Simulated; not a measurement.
The calculation used an electronic-structure code, DFT PBE, scalar-relativistic, plane waves, PAW. Settings: cutoff 420 eV, Γ-centred meshes spaced at most about 0.3 Å⁻¹, and about 0.25 Å⁻¹ or finer for metals (2π included), Gaussian smearing. No spin polarisation.

These are static total energies at zero pressure.

Task: Order these relaxed structures of Sc₄GeSe by energy, lowest first, with the energy over the lowest of them.
A.

Space group I4/mmm (No. 139). a = 8.028 Å, b = 8.028 Å, c = 5.273 Å, α = 90.00°, β = 90.00°, γ = 90.00°
```csv
atom,site,symmetry,x,y,z
Sc,8i,m2m.,0.8186,0.5000,0.5000
Ge,2b,4/mmm,0.0000,0.0000,0.5000
Se,2a,4/mmm,0.0000,0.0000,0.0000
```

B.

Space group I422 (No. 97). a = 6.683 Å, b = 6.683 Å, c = 5.596 Å, α = 90.00°, β = 90.00°, γ = 90.00°
```csv
atom,site,symmetry,x,y,z
Sc,8j,..2,0.6621,0.1621,0.2500
Ge,2b,422,0.0000,0.0000,0.5000
Se,2a,422,0.0000,0.0000,0.0000
```

Result: B (0 meV/atom), A (869 meV/atom). Counting Ge or Se atoms around Sc (for each partner element, those within 1.25 times its shortest distance or 1.15 times the sum of covalent radii, where it is the nearest in units of that sum or under 1.3; a plus sign parts groups by distance over the sum of covalent radii): B has Sc 4; A has Sc 1+2+2. Both come from invented guesses.

Cells relaxed within their symmetry can be saddle points. Some candidate types were left out of the draw beforehand, so a known form may be missing.
